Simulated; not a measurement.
Theory: DFT PBE, scalar-relativistic, plane waves, PAW. All cells share a 420 eV cutoff and Γ-centred k meshes spaced at most about 0.3 Å⁻¹ (about 0.25 or finer for metals, 2π included). Collinear spin in cells that started with moments and kept them past the coarse steps, no spin elsewhere.

Temperature and zero-point effects are left out. All come from trial cells, and lower structures may exist.

Problem. Order these relaxed structures of KRu4O by energy, lowest first, with the energy over the lowest of them.
A.

```cif
data_structure
_symmetry_space_group_name_H-M 'P4/mmm'
_symmetry_Int_Tables_number 123
_cell_length_a 3.5798
_cell_length_b 3.5798
_cell_length_c 8.8592
_cell_angle_alpha 90.000
_cell_angle_beta 90.000
_cell_angle_gamma 90.000
_cell_volume 113.53
loop_
_atom_site_label
_atom_site_type_symbol
_atom_site_symmetry_multiplicity
_atom_site_Wyckoff_symbol
_atom_site_fract_x
_atom_site_fract_y
_atom_site_fract_z
_atom_site_occupancy
K1 K 1 d 0.50000 0.50000 0.50000 1
Ru1 Ru 4 i 0.50000 0.00000 0.84297 1
O1 O 1 a 0.00000 0.00000 0.00000 1
```

B.

```cif
data_structure
_symmetry_space_group_name_H-M 'F-43m'
_symmetry_Int_Tables_number 216
_cell_length_a 7.3999
_cell_length_b 7.3999
_cell_length_c 7.3999
_cell_angle_alpha 90.000
_cell_angle_beta 90.000
_cell_angle_gamma 90.000
_cell_volume 405.20
loop_
_atom_site_label
_atom_site_type_symbol
_atom_site_symmetry_multiplicity
_atom_site_Wyckoff_symbol
_atom_site_fract_x
_atom_site_fract_y
_atom_site_fract_z
_atom_site_occupancy
K1 K 4 a 0.00000 0.00000 0.00000 1
Ru1 Ru 16 e 0.87665 0.37665 0.12335 1
O1 O 4 c 0.25000 0.25000 0.25000 1
```

C.

```cif
data_structure
_symmetry_space_group_name_H-M 'F-43m'
_symmetry_Int_Tables_number 216
_cell_length_a 7.3665
_cell_length_b 7.3665
_cell_length_c 7.3665
_cell_angle_alpha 90.000
_cell_angle_beta 90.000
_cell_angle_gamma 90.000
_cell_volume 399.74
loop_
_atom_site_label
_atom_site_type_symbol
_atom_site_symmetry_multiplicity
_atom_site_Wyckoff_symbol
_atom_site_fract_x
_atom_site_fract_y
_atom_site_fract_z
_atom_site_occupancy
K1 K 4 a 0.00000 0.00000 0.00000 1
Ru1 Ru 16 e 0.37624 0.12376 0.87624 1
O1 O 4 c 0.25000 0.25000 0.25000 1
```

Solution. A (0 meV/atom), B (485 meV/atom), C (509 meV/atom). Forms: A P4/mmm, no spin; B F-43m, moments up to 0.9 μB; C F-43m, no spin. Even the lowest lies +0.94 eV/atom against the elements.

The magnetic state reached may not be the lowest. Cells relaxed within their symmetry can be saddle points. Some structure types and database cells were kept out of the candidates from the start, so a known form may be missing.

Cost: 3 of the runs behind this (PBE cell relaxation; inputs of 6 atoms) took 2.4 to 7.3 min of wall time each, on one thread of Intel Xeon at 2.5 GHz (Skylake/Cascade Lake). Launch command: `dft run input.yaml --threads 1 --pin off --max-ram 2560MiB --backend cpu --events-out ev --progress --plain --runs-dir out`. The hosts were shared with other jobs. The program was a development build.
